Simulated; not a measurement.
CaO, CsCl type at its r2SCAN geometry, run at 4 levels of theory. The calculation is spin-unpolarised, and the structure need not be a phase that has been made.

The LDA input:
```yaml
crystal:
  lattice:
    - [2.9032089656, 0.0, 0.0]
    - [0.0, 2.9032089656, 0.0]
    - [0.0, 0.0, 2.9032089656]
  atoms:
    - { symbol: Ca, position: [0.0, 0.0, 0.0] }
    - { symbol: O, position: [0.5, 0.5, 0.5] }
kpoints:
  mp_grid: { grid: [8, 8, 8] }
  band_path:
    path:
      - [0.0, 0.0, 0.0]
      - [0.0, 0.5, 0.0]
      - [0.5, 0.5, 0.0]
      - [0.5, 0.5, 0.5]
      - [0.0, 0.5, 0.5]
    npoints: 1
hamiltonian:
  xc: lda
scf:
  occupations: { method: fixed }
  n_extra_bands: 4
output:
  forces: true
  stress: true
  eigenvalues: true
```

Main results, then, where recorded, the levels near the gap in eV from the Fermi energy (columns number the bands from 0), one row a point of the path (Γ, X, M, R, M):
```
Crystal: 2 atoms, lattice volume = 24.470 Å³
Symmetry: 48 space group operations
Space group: Pm-3m (ITA 221)
```
```
Basis set: ecut = 420 eV, 461 PW (Γ)
k-points: 35 of 512
SCF 1 converged in 6 iterations: F = -2330.717833 eV  dr2 = 2.79e-9
Free energy (F): -2330.717833 eV
Fermi energy:    9.848450 eV
--- Stress (GPa, compression-positive) ---
       -6.836128       0.000000       0.000000
        0.000000      -6.836128       0.000000
        0.000000       0.000000      -6.836128
  P = ⅓ Tr σ = -6.8361 GPa (-68.361 kbar)
```
```tsv
band_4	band_5	band_6	band_7	band_8	band_9	band_10
-16.142	-0.305	-0.305	-0.305	2.616	2.616	5.074
-14.880	-3.876	-0.810	-0.810	3.628	7.123	8.150
-15.426	-2.133	-2.133	0.000	3.736	4.705	6.554
-14.861	-3.480	-3.480	-3.480	7.937	7.937	7.937
-15.426	-2.133	-2.133	0.000	3.736	4.705	6.554
```

The LDA gap is indirect, 2.62 eV (M to Γ), below the direct gap of 2.92 eV at Γ.

Problem. Another run on the same cell gave
```
Basis set: ecut = 500 eV, 619 PW (Γ)
k-points: 35 of 512
SCF 1 converged in 6 iterations: F = -2393.141167 eV  dr2 = 1.92e-8
Free energy (F): -2393.141167 eV
Fermi energy:    9.963961 eV
--- Stress (GPa, compression-positive) ---
       -0.040190       0.000000       0.000000
        0.000000      -0.040190       0.000000
        0.000000       0.000000      -0.040190
  P = ⅓ Tr σ = -0.0402 GPa (-0.402 kbar)
```
```tsv
band_4	band_5	band_6	band_7	band_8	band_9	band_10
-17.407	-0.306	-0.306	-0.306	3.276	3.276	6.104
-16.166	-3.788	-0.792	-0.792	4.268	7.803	8.801
-16.733	-2.158	-2.158	0.000	4.475	5.361	7.197
-16.206	-3.449	-3.449	-3.449	8.620	8.620	8.620
-16.733	-2.158	-2.158	0.000	4.475	5.361	7.197
```
Which level of theory gave it?

Solution. It is r2SCAN, on 8×8×8; the blocks that differ from the first input, but for the band path:
```yaml
hamiltonian:
  xc: r2scan
```
The r2SCAN gap is indirect, 3.28 eV (M to Γ), below the direct gap of 3.58 eV at Γ. The mean stress is close to zero (-0.04 GPa).

HSE06. Against the first input these blocks differ (the band path and keys that only write files left aside):
```yaml
kpoints:
  mp_grid: { grid: [6, 6, 6] }
hamiltonian:
  xc: hse06
```

```
Basis set: ecut = 420 eV, 461 PW (Γ)
k-points: 20 of 216
SCF 1 stopped early in 3 iterations: F = -2386.732212 eV  dr2 = 1.12e-4
Exchange kernel: α = 0.2500, screened, ω = 0.2079 Å⁻¹, Wigner–Seitz truncation, v(0) = 1040.8222 eV·Å³, q-mesh 6×6×6
SCF 2 stopped early in 6 iterations: F = -2387.305837 eV  dr2 = 1.60e-6
hybrid outer 1: dexx = +7.647e-3 eV, tail = 1.62e-5 eV
SCF 3 converged in 4 iterations: F = -2387.305847 eV  dr2 = 3.22e-10
hybrid outer 2: dexx = +2.114e-7 eV, tail = 4.00e-9 eV, Δε = 2.03e-3 eV
Free energy (F): -2387.305847 eV
Fermi energy:    9.266442 eV
--- Stress (GPa, compression-positive) ---
        0.459498       0.000000       0.000000
        0.000000       0.459498       0.000000
        0.000000       0.000000       0.459498
  P = ⅓ Tr σ = 0.4595 GPa (4.595 kbar)
```
```tsv
band_4	band_5	band_6	band_7	band_8	band_9	band_10
-18.025	-0.346	-0.346	-0.346	4.478	4.478	6.775
-16.652	-4.104	-0.829	-0.829	5.630	9.242	10.340
-17.286	-2.351	-2.351	0.000	5.638	6.551	8.589
-16.716	-3.666	-3.666	-3.666	10.097	10.097	10.097
-17.286	-2.351	-2.351	0.000	5.638	6.551	8.589
```

With HSE06 the valence top lies at M and the conduction bottom at Γ, 4.48 eV higher; the smallest vertical gap, at Γ, is 4.82 eV. The mean stress, +0.5 GPa, is small, and the program warns that its thresholds are loose for a hybrid's stress.

Problem. Another run on the same cell gave
```
Basis set: ecut = 420 eV, 461 PW (Γ)
k-points: 20 of 216
SCF 1 stopped early in 3 iterations: F = -2386.731953 eV  dr2 = 1.10e-4
SCF 2 stopped early in 6 iterations: F = -2387.534027 eV  dr2 = 3.05e-6
hybrid outer 1: dexx = +7.622e-3 eV, tail = 1.80e-5 eV
SCF 3 converged in 4 iterations: F = -2387.534093 eV  dr2 = 3.27e-10
hybrid outer 2: dexx = +3.009e-7 eV, tail = 4.38e-9 eV, Δε = 3.01e-3 eV
Free energy (F): -2387.534093 eV
Fermi energy:    9.046822 eV
--- Stress (GPa, compression-positive) ---
        0.748496       0.000000       0.000000
        0.000000       0.748496       0.000000
        0.000000       0.000000       0.748496
  P = ⅓ Tr σ = 0.7485 GPa (7.485 kbar)
```
```tsv
band_4	band_5	band_6	band_7	band_8	band_9	band_10
-17.875	-0.345	-0.345	-0.345	4.936	4.936	7.235
-16.519	-4.113	-0.844	-0.844	6.083	9.687	10.771
-17.139	-2.345	-2.345	0.000	6.096	7.001	9.028
-16.571	-3.675	-3.675	-3.675	10.537	10.537	10.537
-17.139	-2.345	-2.345	0.000	6.096	7.001	9.028
```
Which level of theory gave it?

Solution. It is DDH-PBE0, judged by the exchange loop and the size of the gap (a near hybrid could fit too), on 6×6×6; the blocks that differ from the first input, but for the band path:
```yaml
crystal:
  # lattice and atoms as above
  host: atoms
kpoints:
  mp_grid: { grid: [6, 6, 6] }
hamiltonian:
  xc:
    exchange: pbe
    correlation: pbe
    exx: { coeff: inverse_dielectric }
```
The DDH-PBE0 gap is indirect, 4.94 eV (M to Γ), below the direct gap of 5.28 eV at Γ. The mean pressure is +0.7 GPa (compression positive), so DDH-PBE0 would enlarge the cell's volume. (The program warns that its thresholds are loose for a hybrid's stress.)

Small level splittings and stresses of the hybrids carry the error of their coarser meshes.

Totals of different functionals can't be compared.

Timing: 8 timed runs behind this (inputs of 2 atoms) took 0.66 to 21 s of wall time each (median 3.2 s), on 2 threads of Arm Neoverse V1. Of these: LDA single point, 0.66 s; PBE band structure, 0.84 s; r2SCAN single point, 1.6 s; PBE relaxation, 2.4 s; r2SCAN relaxation, 4 s; HSE06 single point, 17 s. Launch command: `dft run input.yaml --threads 2 --pin off --max-ram 2211MiB --backend cpu --events-out ev --progress --plain --runs-dir out`. This isn't a like-for-like benchmark. The machines were shared, so the times are rough. The program was a development build.
